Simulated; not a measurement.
# Two states of Ca$_{2}$H$_{4}$NO$_{4}$

```
Ca O H N
1.0
     3.59736    0.01466   -4.91123
    -1.80699    3.12286   -0.01539
     3.61594   -0.02313    4.92483
Ca O H N
2 4 4 1
Direct
  0.99581 0.99257 0.98942
  0.50616 0.99251 0.50401
  0.03594 0.64578 0.27659
  0.54720 0.65710 0.78394
  0.44472 0.32697 0.20324
  0.95010 0.34940 0.72374
  0.45949 0.67106 0.88504
  0.94571 0.64850 0.37712
  0.04566 0.33815 0.63343
  0.54328 0.34678 0.12201
  0.07873 0.02700 0.52921
```

Level: PBE; 420 eV; 4×6×4 (shifted by 0, 0.5, 0 steps) mesh; cold occupations (width 0.282 eV); the program, fixed geometry. The cell carries a charge of +1 e on a uniform background.

State A: no moments (collinear spin). State B: N11 up (collinear spin).

Task: Which state is lower, and how do they differ?

Result: State B is lower by 29.5 meV an atom at zero smearing; in free energy at this smearing B lies -26.7 meV an atom from A.

```json
{"state": "A", "free energy (meV/atom)": "26.7", "largest moment in a small sphere (μB)": "0.00", "net moment (μB/cell)": "0.00", "gap on mesh (eV)": "metal", "pressure (GPa)": "n/a", "largest force (eV/Å)": "6.61"}
{"state": "B", "free energy (meV/atom)": "0.0", "largest moment in a small sphere (μB)": "0.55", "net moment (μB/cell)": "2.13", "gap on mesh (eV)": "0.17", "pressure (GPa)": "n/a", "largest force (eV/Å)": "6.63"}
```

Origin: a cell with a point defect, so it need not be a known compound. Caveats: the k mesh is coarse if the cell is a metal; atoms or cell far from equilibrium; charged cell with a uniform background; wide smearing; the gap is not wide against the smearing; the input typed no starting moments.

Of two timed runs behind this (inputs of 11 atoms), the shorter took 10 s of wall time and the longer 20 s, on 2 threads (processor not recorded). The program was a development build.
